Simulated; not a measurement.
## Trial structures of Al3CrN4: starts and ends

Method: DFT PBE, scalar-relativistic, plane waves, PAW. Settings: cutoff 420 eV, Γ-centred meshes spaced at most about 0.3 Å⁻¹, and about 0.25 Å⁻¹ or finer for metals (2π included), Gaussian smearing. Collinear spin in cells that started with moments and kept them past the coarse steps, no spin elsewhere.

Each guess was relaxed in cell and atoms at zero pressure, within the symmetry of its start. These are static total energies at zero pressure. Coordination counts N atoms around Al and Cr (those within 1.25 times the shortest such distance or 1.15 times the sum of covalent radii). For orderings, «n of Z unlike» gives the unlike atoms among the Z nearest shared sites at the start, averaged over those sites.

```
guess                                     made from  start group  V start (Å³/atom)  end group  V end (Å³/atom)  coordination at the end  gap on mesh (eV)  largest moment (μB)  E over the lowest end (meV/atom)
    1    Al/Cr on rock salt sites, 4.0 of 12 unlike       P4/mmm               12.5          ?                ?                        ?                 ?                    ?                                 ?
    2    Al/Cr on rock salt sites, 6.0 of 12 unlike        Pm-3m               12.5      Pm-3m              8.6               Al 6, Cr 6              0.17                  2.3                                 7
    3    Al/Cr on rock salt sites, 6.0 of 12 unlike       I4/mmm               12.5     I4/mmm              8.6               Al 6, Cr 6              0.11                  2.3                                 0
    4  Al/Cr on zinc blende sites, 6.0 of 12 unlike        P-43m               12.5      P-43m             10.9               Al 4, Cr 4                 0                  2.2                                17
```

Guess 1 as it starts:

Space group P4/mmm (No. 123). a = 3.278 Å, b = 3.278 Å, c = 9.273 Å, α = 90.00°, β = 90.00°, γ = 90.00°
| atom | site | symmetry | x | y | z |
| --- | --- | --- | --- | --- | --- |
| Al | 1a | 4/mmm | 0.0000 | 0.0000 | 0.0000 |
| Al | 2h | 4mm | 0.5000 | 0.5000 | 0.2500 |
| Cr | 1b | 4/mmm | 0.0000 | 0.0000 | 0.5000 |
| N | 2g | 4mm | 0.0000 | 0.0000 | 0.2500 |
| N | 1d | 4/mmm | 0.5000 | 0.5000 | 0.5000 |
| N | 1c | 4/mmm | 0.5000 | 0.5000 | 0.0000 |

Q: Predict the end of this guess and its energy over the lowest end.

A: It ends in Al and Cr ordered on rock salt sites, space group P4/mmm (No. 123), with a = 2.902 Å, c = 8.196 Å, 8.6 Å³/atom and no gap; its coordination is Al 6, Cr 6, with moments up to 2.3 μB. It lies 1 meV/atom over the lowest end, within the noise of guess 3 and within the noise of guess 2. Counting N atoms around Al and Cr, this end and the lowest (guess 3) both have Al 6, Cr 6.

```cif
data_structure
_symmetry_space_group_name_H-M 'P 1'
_symmetry_Int_Tables_number 1
_cell_length_a 2.9020
_cell_length_b 2.9020
_cell_length_c 8.1962
_cell_angle_alpha 90.000
_cell_angle_beta 90.000
_cell_angle_gamma 90.000
_cell_volume 69.02
loop_
_atom_site_label
_atom_site_type_symbol
_atom_site_fract_x
_atom_site_fract_y
_atom_site_fract_z
_atom_site_occupancy
Al1 Al 0.00000 0.00000 0.00000 1
Al2 Al 0.50000 0.50000 0.24898 1
Al3 Al 0.50000 0.50000 0.75102 1
Cr1 Cr 0.00000 0.00000 0.50000 1
N1 N 0.00000 0.00000 0.24626 1
N2 N 0.50000 0.50000 0.50000 1
N3 N 0.00000 0.00000 0.75374 1
N4 N 0.50000 0.50000 0.00000 1
```

Formation energies are uncorrected and refer to the elements' standard structures at the same level (N₂ as a molecule).

Q: Is the lowest end bound against the elements?

A: Yes: its formation energy is −0.968 eV/atom. A negative formation energy is needed for stability but isn't enough: competing phases decide.

The k mesh leaves some 4 meV/atom of noise in the energy of each metallic cell. Kohn–Sham gaps at this level usually fall short of measured ones. The magnetic state reached may not be the lowest. Cells relaxed within their symmetry can be saddle points. A lower structure may well exist outside this small set. Some types were kept out of the candidates beforehand, so the set may lack a known form.

Timing: 4 of the runs behind this (PBE cell relaxation; inputs of 8 atoms) needed 51 s to 3 min of wall time each, on one thread of Intel Xeon Platinum 8259CL (Skylake/Cascade Lake). Launch command: `dft run input.yaml --threads 1 --pin off --max-ram 2560MiB --backend cpu --events-out ev --progress --plain --runs-dir out`. The hosts were shared with other jobs. The program was a development build.
